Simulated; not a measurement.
**Two states of ScTiF₆**

```
Ti F Sc
1.0
    -0.00654    4.09054    4.10620
     4.15466    0.01451    4.08514
     4.21708    4.13191   -0.04791
Ti F Sc
1 6 1
Cartesian
  4.3237 4.2025 4.0508
  4.1848 4.2202 2.1772
  4.3451 4.0920 6.3490
  1.9094 3.8391 3.9999
  6.5849 4.1198 4.0804
  3.9832 2.1645 4.2000
  4.0163 6.2930 4.0846
  8.3148 4.4003 4.2731
```

Level: PBE; 420 eV; 4×4×4 (shifted by 0.5, 0, 0 steps) mesh; fermi-dirac occupations (width 0.1 eV); the program, fixed geometry.

State A: no moments (no spin polarisation). State B: Ti1 up (collinear spin).

Q: Compare the two self-consistent states.

A: State B is lower by 37.8 meV an atom at zero smearing; in free energy at this smearing B lies -29.7 meV an atom from A.

| state | free energy (meV/atom) | largest moment in a small sphere (μB) | net moment (μB/cell) | gap on mesh (eV) | pressure (GPa) | largest force (eV/Å) |
| --- | --- | --- | --- | --- | --- | --- |
| A | 29.7 | 0.00 | 0.00 | metal | -1.8 | 5.89 |
| B | 0.0 | 0.70 | 1.00 | 0.07 (under the smearing) | -1.7 | 5.79 |

Origin: a cell with some sites substituted, so it need not be a known compound. Caveats: the k mesh is coarse if the cell is a metal; atoms or cell far from equilibrium; odd electron count without spin polarisation, so a magnetic state may lie lower; the Fermi level lies in a narrow band between gaps, which spin or distortion may split; correlation that this level lacks may open a gap in such a compound.

Cost: of two timed runs behind this (inputs of 8 atoms), the shorter needed 81 s of wall time and the longer 2.3 min, on one thread (processor not recorded). The program was a development build.
